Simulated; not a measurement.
This guess for W₅C is about to be relaxed.

```yaml
crystal:
  lattice:
    - [-3.34000, 3.34000, 2.11000]
    - [3.34000, -3.34000, 2.11000]
    - [3.34000, 3.34000, -2.11000]
  atoms:
    - { symbol: W, position: [0.00000, 0.00000, 0.00000] }
    - { symbol: W, position: [0.20000, 0.60000, 0.80000] }
    - { symbol: W, position: [0.40000, 0.20000, 0.60000] }
    - { symbol: W, position: [0.80000, 0.40000, 0.20000] }
    - { symbol: W, position: [0.60000, 0.80000, 0.40000] }
    - { symbol: C, position: [0.50000, 0.50000, 0.00000] }
```

Theory: DFT PBE, scalar-relativistic, plane waves, PAW. Cutoff 420 eV, Gaussian smearing, Γ-centred meshes. Cell and atoms relax first on a coarse mesh, the cell is then made exact in the group found at 0.06 to 0.08 Å, and last on a converged mesh; the steps can't lower the symmetry of their start. No spin polarisation.

A guess keeps its type if space group and coordination stay and the shape of the cell changes little (axis ratios within about 15 %, angles within 6°); the volume may change.

Question: Does it keep its structure type, or change into something else?

Answer: It keeps its type. The symmetry stays I4/m (No. 87). The volume per atom shrinks by 7.5 %, from 15.7 to 14.5 Å³. The shortest distance goes from 2.11 Å (W–C) to 2.10 Å (W–C). The ratio c/a of the conventional cell changes by a factor of 1.05. Counting neighbours within 15 % of an atom's shortest distance, the start has C 6, W 1/2 and the end C 6, W 1/2.

Energies over the elements count from the elements' standard structures at the same level, with no fitted energy shifts.

Question: At what energy does it end?

Answer: +0.20 eV/atom. A positive value: parting into the elements would lower its energy.

The last run used a 10×10×10 mesh for its 6-atom cell and Gaussian smearing of 0.10 eV. These runs have no spin–orbit coupling, which can matter for W. The reference form of C is held partly by dispersion forces, which this level lacks. Symmetry constrained the relaxation, so the result can be a saddle point. Another cell of the same search, in I4/mmm, lies 34 meV/atom lower, so this cell isn't the stable form at this level.

In counts of neighbours, a slash parts the counts of unlike sites.

Time and hardware: 3 of the runs behind this (PBE cell relaxation; inputs of 6 atoms) took 37 s to 4.3 min of wall time each, on one thread of Arm Neoverse V2. Launch command: `dft run input.yaml --threads 1 --pin off --max-ram 2560MiB --backend cpu --events-out ev --progress --plain --runs-dir out`. The hosts were shared with other jobs. The program was a development build.
